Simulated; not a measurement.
The calculation used DFT PBE, scalar-relativistic, plane waves, PAW. All cells share a 420 eV cutoff and Γ-centred k meshes spaced at most about 0.3 Å⁻¹ (2π included). No spin polarisation in the final relaxations.

The zero of energy is the elements' standard structures at the same level; no fitted shifts are applied. The references include black phosphorus.

A relaxed structure of Al3Ga2P5 has 20.88 Å³/atom, −0.552 eV/atom against the elements, a gap of 1.60 eV on its mesh:

```cif
data_structure
_symmetry_space_group_name_H-M 'P 1'
_symmetry_Int_Tables_number 1
_cell_length_a 14.0388
_cell_length_b 14.0388
_cell_length_c 14.0388
_cell_angle_alpha 164.056
_cell_angle_beta 164.056
_cell_angle_gamma 22.623
_cell_volume 208.76
loop_
_atom_site_label
_atom_site_type_symbol
_atom_site_fract_x
_atom_site_fract_y
_atom_site_fract_z
_atom_site_occupancy
Al1 Al 0.89999 0.89999 0.00000 1
Al2 Al 0.50000 0.50000 0.00000 1
Al3 Al 0.10001 0.10001 0.00000 1
Ga1 Ga 0.70001 0.70001 0.00000 1
Ga2 Ga 0.29999 0.29999 0.00000 1
P1 P 0.44998 0.94998 0.50000 1
P2 P 0.05002 0.55002 0.50000 1
P3 P 0.64980 0.14980 0.50000 1
P4 P 0.25000 0.75000 0.50000 1
P5 P 0.85020 0.35020 0.50000 1
```

Question: Predict cell, energy and gap of Al3Ga2Sb5 with the same space group and Wyckoff sites.

Answer: Al3Ga2Sb5 has a = 4.399 Å, c = 31.097 Å: 30.09 Å³/atom, −0.169 eV/atom against the elements, a gap of 0.56 eV on its mesh. The volume per atom changes by +44.1 % and the formation energy by +0.383 eV/atom (from unrounded values). The gap narrows by 1.04 eV. Covalent radii: P 1.07 Å, Sb 1.39 Å; electronegativities 2.19 and 2.05. The cell follows the size of the atom. Around Al on a site of symmetry 2mm lie 4 Sb at 2.69–2.70 Å; Al on a site of symmetry -4m2 has 4 Sb at 2.70 Å; Ga is surrounded by 4 Sb at 2.69 Å; Sb on a site of symmetry 2mm is surrounded by 2 Al at 2.69 Å and 2 Ga at 2.69 Å; 2 more sites not described.

```
Al Ga Sb
1.0
    -2.19956    2.19956   15.54836
     2.19956   -2.19956   15.54836
     2.19956    2.19956  -15.54836
Al Ga Sb
3 2 5
Direct
  0.14979 0.64979 0.50000
  0.75000 0.25000 0.50000
  0.35021 0.85021 0.50000
  0.54981 0.04981 0.50000
  0.95019 0.45019 0.50000
  0.90018 0.90018 0.00000
  0.50000 0.50000 0.00000
  0.09982 0.09982 0.00000
  0.69990 0.69990 0.00000
  0.30010 0.30010 0.00000
```

The two cells were relaxed from separate starts that ended on the same group and sites; neither need be the stable form of its compound. Spin–orbit coupling, which can matter for Sb, is left out. Kohn–Sham gaps at this level usually fall short of measured ones. The missing spin–orbit coupling can work the other way here. The reference form of P is held partly by dispersion forces, which this level lacks. Cells relaxed within their symmetry can be saddle points.

Replacing P with Sb expands the lattice, weakens the binding relative to the elements and narrows the gap from 1.60 to 0.56 eV. Both coordinate sets describe the same zinc-blende-derived stacking of Al and Ga layers, so the contrast reflects the anion rather than a change of cation order. The more diffuse Sb 5p orbitals overlap less effectively with the cation sp states over the longer bonds, and the smaller electronegativity difference reduces the ionic contribution. Together these weaken the bonding and reduce the bonding–antibonding separation, while the higher-lying Sb p states raise the valence band edge.

The nearly equal Al–Sb and Ga–Sb distances fit the similar sizes of Al and Ga, the latter contracted by its poorly shielding 3d shell. Mismatch strain between the layers is therefore probably small. The negative formation energies show binding relative to the elements, but not whether this ordering is favoured over separation into the binary Al and Ga compounds.

Of two of the runs behind this (PBE cell relaxation; inputs of 10 atoms), the shorter took 65 s of wall time and the longer 3.9 min, on 4 threads of Intel Xeon Platinum 8375C (Ice Lake) or Intel Xeon at 2.8 GHz (Skylake/Cascade Lake). Launch command: `dft run input.yaml --threads 4 --pin off --max-ram 8192MiB --backend cpu --events-out ev --progress --plain --runs-dir out`. The hosts were shared, so the times are rough. The program was a development build.
